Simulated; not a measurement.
All numbers below come from DFT PBE, scalar-relativistic, plane waves, PAW. Settings: cutoff 420 eV, Γ-centred meshes spaced at most about 0.3 Å⁻¹, and about 0.25 Å⁻¹ or finer for metals (2π included), Gaussian smearing. No spin polarisation.

Each guess is relaxed in cell and atoms at zero pressure, on a coarse mesh first where it starts far from rest and then on a converged one. The steps can't lower the symmetry of the start, but it can rise. Energies are static (0 K, no zero-point motion).

Two unrelaxed guesses for Ta₃PbO:

A.

```cif
data_structure
_symmetry_space_group_name_H-M 'P6/mmm'
_symmetry_Int_Tables_number 191
_cell_length_a 4.6572
_cell_length_b 4.6572
_cell_length_c 5.7524
_cell_angle_alpha 90.000
_cell_angle_beta 90.000
_cell_angle_gamma 120.000
_cell_volume 108.05
loop_
_atom_site_label
_atom_site_type_symbol
_atom_site_symmetry_multiplicity
_atom_site_Wyckoff_symbol
_atom_site_fract_x
_atom_site_fract_y
_atom_site_fract_z
_atom_site_occupancy
Ta1 Ta 3 g 0.50000 0.00000 0.50000 1
Pb1 Pb 1 b 0.00000 0.00000 0.50000 1
O1 O 1 a 0.00000 0.00000 0.00000 1
```

B.

```cif
data_structure
_symmetry_space_group_name_H-M 'Pm-3m'
_symmetry_Int_Tables_number 221
_cell_length_a 4.2655
_cell_length_b 4.2655
_cell_length_c 4.2655
_cell_angle_alpha 90.000
_cell_angle_beta 90.000
_cell_angle_gamma 90.000
_cell_volume 77.61
loop_
_atom_site_label
_atom_site_type_symbol
_atom_site_symmetry_multiplicity
_atom_site_Wyckoff_symbol
_atom_site_fract_x
_atom_site_fract_y
_atom_site_fract_z
_atom_site_occupancy
Ta1 Ta 3 d 0.50000 0.00000 0.00000 1
Pb1 Pb 1 a 0.00000 0.00000 0.00000 1
O1 O 1 b 0.50000 0.50000 0.50000 1
```

**Question.** Do they relax into the same structure? If not, which is lower?

**Answer.** No. A ends lower, by 1.39 eV/atom. A: P6/mmm at 21.6 Å³/atom → P6/mmm at 24.5 Å³/atom; B: Pm-3m at 15.5 Å³/atom → Pm-3m (antiperovskite type) at 27.3 Å³/atom. Counting Pb or Ta atoms around O (for each partner element, those within 1.25 times its shortest distance or 1.15 times the sum of covalent radii, where it is the nearest in units of that sum or under 1.3; the shortest distance is added where it is long for a bond), the end of A has O 2 and the end of B has O 12 from 3.6 Å. End of A. Conventional cell: a = 5.703 Å, c = 4.352 Å. Ta has 4 Ta at 2.85 Å and 2 Pb at 2.85 Å; Pb has 2 O at 2.18 Å and 6 Ta at 2.85 Å; O is surrounded by 2 Pb at 2.18 Å. End of B. Conventional cell: a = 5.150 Å. Around Ta lie 2 Pb at 2.58 Å, 4 O at 3.64 Å and 8 Ta at 3.64 Å; Pb has 6 Ta at 2.58 Å; O has 12 Ta at 3.64 Å (long contacts).

Ends held by symmetry can be saddle points. Neither end is the lowest form computed: that has the antiperovskite type, space group Pm-3m (No. 221) and lies 1.92 eV/atom below the better end. Even the lowest of the cells shown lies +1.68 eV/atom against the elements. These runs have no spin–orbit coupling, which can matter for Pb and Ta. A magnetic state wasn't ruled out in cells without spin, among them P6/mmm, Pm-3m. Some structure types and database cells were kept out of the candidates from the start, so a known form may be missing.
